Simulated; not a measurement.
Theory: DFT PBE, scalar-relativistic, plane waves, PAW, and for the lanthanide a 4f-in-core norm-conserving potential. Settings: cutoff 660 eV, Γ-centred meshes spaced at most about 0.3 Å⁻¹, and about 0.25 Å⁻¹ or finer for metals (2π included), Gaussian smearing. No spin polarisation.

These are static total energies at zero pressure.

Compare these two cells of Na4PrF, each relaxed at this level.

1.

```
CELL_PARAMETERS angstrom
3.49312 0.00000 0.00000
-1.74656 3.02513 0.00000
0.00000 0.00000 16.11411
ATOMIC_POSITIONS crystal
Na 0.66667 0.33333 0.41181
Na 0.66667 0.33333 0.58819
Na 0.33333 0.66667 0.79940
Na 0.33333 0.66667 0.20060
Pr 0.66667 0.33333 0.00000
F 0.33333 0.66667 0.50000
```

2.

```
CELL_PARAMETERS angstrom
-1.71569 4.96516 5.33406
1.71569 -4.96516 5.33406
1.71569 4.96516 -5.33406
ATOMIC_POSITIONS crystal
Na 0.48445 0.64426 0.84019
Na 0.80407 0.64426 0.15981
Na 0.51555 0.35574 0.15981
Na 0.19593 0.35574 0.84019
Pr 0.00000 0.00000 0.00000
F 0.50000 0.50000 0.00000
```

Task: Which form is favoured at zero pressure, and by what margin per atom?

Result: Cell 1 is lower, by 142 meV/atom. Cell 1 has space group P-6m2 (No. 187), 28.4 Å³/atom and no gap on its mesh; cell 2 has space group Immm (No. 71), 30.3 Å³/atom and no gap. Counting Na or Pr atoms around F (for each partner element, those within 1.25 times its shortest distance or 1.15 times the sum of covalent radii, where it is the nearest in units of that sum or under 1.3), cell 1 has F 6 and cell 2 has F 4. The denser one is the lower, and pressure would at first widen the difference. In cell 1, Na on its first site is surrounded by 3 F at 2.47 Å, 1 Na at 2.84 Å, 6 Na at 3.49 Å and 3 Na at 3.96 Å; Pr is surrounded by 6 Pr at 3.49 Å and 6 Na at 3.81 Å; around F lie 6 Na at 2.47 Å; 1 more site not described. In cell 2, Na is surrounded by 1 F at 2.21 Å, 6 Na at 3.08–3.43 Å, 2 F at 4.08 Å and 3 Pr at 4.09–4.11 Å; Pr is surrounded by 2 Pr at 3.43 Å and 12 Na at 4.09–4.11 Å; F has 4 Na at 2.21 Å. Both come from invented guesses. The lowest form computed isn't among them: it has space group R-3m (No. 166), 28.4 Å³/atom and lies 21 meV/atom below the best shown.

Cells relaxed within their symmetry can be saddle points. Some types were kept out of the candidates beforehand, so the set may lack a known form.

The lanthanide is trivalent by construction, without f bands, f moments or other valences.
